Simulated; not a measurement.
Theory: DFT PBE, scalar-relativistic, plane waves, PAW. Settings: cutoff 420 eV, Γ-centred meshes spaced at most about 0.3 Å⁻¹, and about 0.25 Å⁻¹ or finer for metals (2π included), Gaussian smearing. No spin polarisation.

Temperature and zero-point effects are left out.

Two forms of Si3AsF were relaxed alike.

1.

```cif
data_structure
_symmetry_space_group_name_H-M 'R3m:H'
_symmetry_Int_Tables_number 160
_cell_length_a 5.0103
_cell_length_b 5.0103
_cell_length_c 15.4862
_cell_angle_alpha 90.000
_cell_angle_beta 90.000
_cell_angle_gamma 120.000
_cell_volume 336.66
loop_
_atom_site_label
_atom_site_type_symbol
_atom_site_symmetry_multiplicity
_atom_site_Wyckoff_symbol
_atom_site_fract_x
_atom_site_fract_y
_atom_site_fract_z
_atom_site_occupancy
Si1 Si 9 b 0.16941 0.33882 0.20525 1
As1 As 3 a 0.00000 0.00000 0.07895 1
F1 F 3 a 0.33333 0.66667 0.09598 1
```

2.

```cif
data_structure
_symmetry_space_group_name_H-M 'R32:H'
_symmetry_Int_Tables_number 155
_cell_length_a 6.7262
_cell_length_b 6.7262
_cell_length_c 7.4023
_cell_angle_alpha 90.000
_cell_angle_beta 90.000
_cell_angle_gamma 120.000
_cell_volume 290.03
loop_
_atom_site_label
_atom_site_type_symbol
_atom_site_symmetry_multiplicity
_atom_site_Wyckoff_symbol
_atom_site_fract_x
_atom_site_fract_y
_atom_site_fract_z
_atom_site_occupancy
Si1 Si 9 e 0.00000 0.32245 0.50000 1
As1 As 3 a 0.00000 0.00000 0.00000 1
F1 F 3 b 0.00000 0.00000 0.50000 1
```

Question: Which is lower in energy, and by how much?

Answer: Cell 2 is lower, by 67 meV/atom. Cell 1 has space group R3m (No. 160), 22.4 Å³/atom and a gap of 0.24 eV on its mesh; cell 2 has space group R32 (No. 155), 19.3 Å³/atom and no gap. Counting As or Si atoms around F (for each partner element, those within 1.25 times its shortest distance or 1.15 times the sum of covalent radii, where it is the nearest in units of that sum or under 1.3; the shortest distance is added where it is long for a bond), cell 1 and cell 2 both have F 3 from 2.2 Å. Cell 1 holds Si–Si nets (shortest 2.46 Å); cell 2 holds Si–Si chains (shortest 2.47 Å). Even the lower one lies +0.06 eV/atom against the reference forms of the elements (uncorrected), a margin that errors in the energy of the gaseous reference can exceed. Both come from invented guesses.

Weakly bound directions are ill-defined at this level, which has no dispersion term (R3m), and this can change margins and order among such cells. Kohn–Sham gaps at this level usually fall short of measured ones. Cells relaxed within their symmetry can be saddle points.
